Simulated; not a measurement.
Theory: DFT PBE, scalar-relativistic, plane waves, PAW. Cutoff 420 eV, Γ-centred meshes of about 0.25 Å⁻¹ or finer for metals and 0.3 Å⁻¹ for insulators (2π included), Gaussian smearing. No spin polarisation.

These are static total energies at zero pressure.

Two relaxed structures of HfGa2:

A.

```
CELL_PARAMETERS angstrom
4.38581 0.00000 0.00000
-2.19291 3.79822 0.00000
0.00000 0.00000 3.16139
ATOMIC_POSITIONS crystal
Hf 0.00000 0.00000 0.00000
Ga 0.33333 0.66667 0.50000
Ga 0.66667 0.33333 0.50000
```

B.

```
CELL_PARAMETERS angstrom
0.00000 3.71604 3.71604
3.71604 0.00000 3.71604
3.71604 3.71604 0.00000
ATOMIC_POSITIONS crystal
Hf 0.00000 0.00000 0.00000
Hf 0.25000 0.25000 0.25000
Ga 0.62500 0.62500 0.62500
Ga 0.12500 0.62500 0.62500
Ga 0.62500 0.62500 0.12500
Ga 0.62500 0.12500 0.62500
```

Question: Which is lower in energy, and by how much?

Answer: B is lower, by 57 meV/atom. A has space group P6/mmm (No. 191), 17.6 Å³/atom and no gap on its mesh; B has the cubic Laves (C15) type, space group Fd-3m (No. 227), 17.1 Å³/atom and no gap. Counting all near atoms (those within 1.25 times the shortest distance at each site; a plus sign parts nearer from farther groups), A has Hf 14, Ga 3+8 and B has Hf 16, Ga 6+6. Both come from trial cells of a structure search. The part of the Crystallography Open Database at hand lists HfGa2 in space group No. 141, which no cell shown has.

Spin–orbit coupling, which can matter for Hf, is left out. The zero gap of Fd-3m may come from the functional, which often closes small gaps, or the cell may be a true semimetal. Cells relaxed within their symmetry can be saddle points.

Wall-clock times, where recorded: PBE cell relaxation (2 runs, 3 to 6 atoms), 42 to 57 s each on one thread; PBE phonon run, 8.5 min on 3 threads. They ran on Arm Neoverse V2. Launch command of the longest: `dft run input.yaml --threads 3 --pin off --max-ram 7680MiB --backend cpu --events-out ev --progress --plain --runs-dir out`. This isn't a like-for-like benchmark. The hosts were shared, so the times are rough. The program was a development build.
